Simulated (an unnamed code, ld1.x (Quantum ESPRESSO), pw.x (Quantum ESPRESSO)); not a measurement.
**pw.x on fcc Si: one setting changed**

Potential: norm-conserving RRKJ (Kleinman–Bylander form), ld1.x (Quantum ESPRESSO) 7.5, PBE; core [Ne], reference 3s2 3p2; waves: 3p (bound): rc 1.60 bohr; 3d channel at 0.3 Ry: rc 1.75 bohr; 3s (bound): rc 1.70 bohr; local part: the s channel; core correction: a·sin(br)/r model core, default radius (core density twice the valence density).

The reference run (k-mesh 15³, cutoffs 50/200 Ry, Fermi–Dirac 0.01 Ry, mixing_beta 0.4, conv_thr 1e-9, no spin) gives -0.08 GPa at 14.425 Å³/atom, where all-electron LAPW gives 0.32 GPa. This run, with its own iteration cap, changes k-mesh shift to 1.

```
&control
  calculation='scf', prefix='x', pseudo_dir='./', outdir='./tmp', tstress=.true., disk_io='none'
/
&system
  ibrav=0, nat=1, ntyp=1, ecutwfc=50, ecutrho=200, nbnd=9,
  occupations='smearing', smearing='fd', degauss=0.01
/
&electrons
  conv_thr=1e-09, mixing_beta=0.4, electron_maxstep=50
/
ATOMIC_SPECIES
Si 1.0 Si.UPF
CELL_PARAMETERS angstrom
  0.00000000 1.93209559 1.93209559
  1.93209559 0.00000000 1.93209559
  1.93209559 1.93209559 0.00000000
ATOMIC_POSITIONS crystal
Si 0.0000 0.0000 0.0000
K_POINTS automatic
15 15 15 1 1 1
```

```bash
pw.x < Si.scf.in > Si.scf.out
```

Problem. How does the run end?

Solution. It converges in 6 iterations; the free energy moves by -1.9 meV/atom and the pressure by +0.07 GPa.

```
Message from routine setup:
     using ibrav=0 with symmetry is DISCOURAGED, use correct ibrav instead
     lattice parameter (alat)  =       5.1635  a.u.
     unit-cell volume          =      97.3447 (a.u.)^3
     number of electrons       =         4.00
     number of Kohn-Sham states=            9
     kinetic-energy cutoff     =      50.0000  Ry
     charge density cutoff     =     200.0000  Ry
     scf convergence threshold =      1.0E-09
     Exchange-correlation= PBE
     number of k points=   344  Fermi-Dirac smearing, width (Ry)=  0.0100
     iteration #  1     ecut=    50.00 Ry     beta= 0.40
     total energy              =      -9.64779038 Ry
     estimated scf accuracy    <       0.00446159 Ry
     iteration #  2     ecut=    50.00 Ry     beta= 0.40
     total energy              =      -9.64727214 Ry
     estimated scf accuracy    <       0.00133541 Ry
     iteration #  3     ecut=    50.00 Ry     beta= 0.40
     total energy              =      -9.64734633 Ry
     estimated scf accuracy    <       0.00000428 Ry
     iteration #  4     ecut=    50.00 Ry     beta= 0.40
     total energy              =      -9.64734795 Ry
     estimated scf accuracy    <       0.00000002 Ry
     iteration #  5     ecut=    50.00 Ry     beta= 0.40
     total energy              =      -9.64734796 Ry
     estimated scf accuracy    <          1.0E-09 Ry
     iteration #  6     ecut=    50.00 Ry     beta= 0.40
     the Fermi energy is    10.7985 ev
!    total energy              =      -9.64734796 Ry
     estimated scf accuracy    <          1.6E-10 Ry
     smearing contrib. (-TS)   =      -0.00194068 Ry
     The total energy is F=E-TS. E is the sum of the following terms:
     one-electron contribution =       4.75379911 Ry
     hartree contribution      =       0.02997350 Ry
     xc contribution           =      -4.38328131 Ry
     ewald contribution        =     -10.04589857 Ry
     convergence has been achieved in   6 iterations
          total   stress  (Ry/bohr**3)                   (kbar)     P=       -0.08
     Message from routine punch:
     Nothing written, as per user request (disk_io='none')
```

The run took about 19 s on one core of a shared host (Neoverse-V1, 32 threads, 247 GiB, load 15).
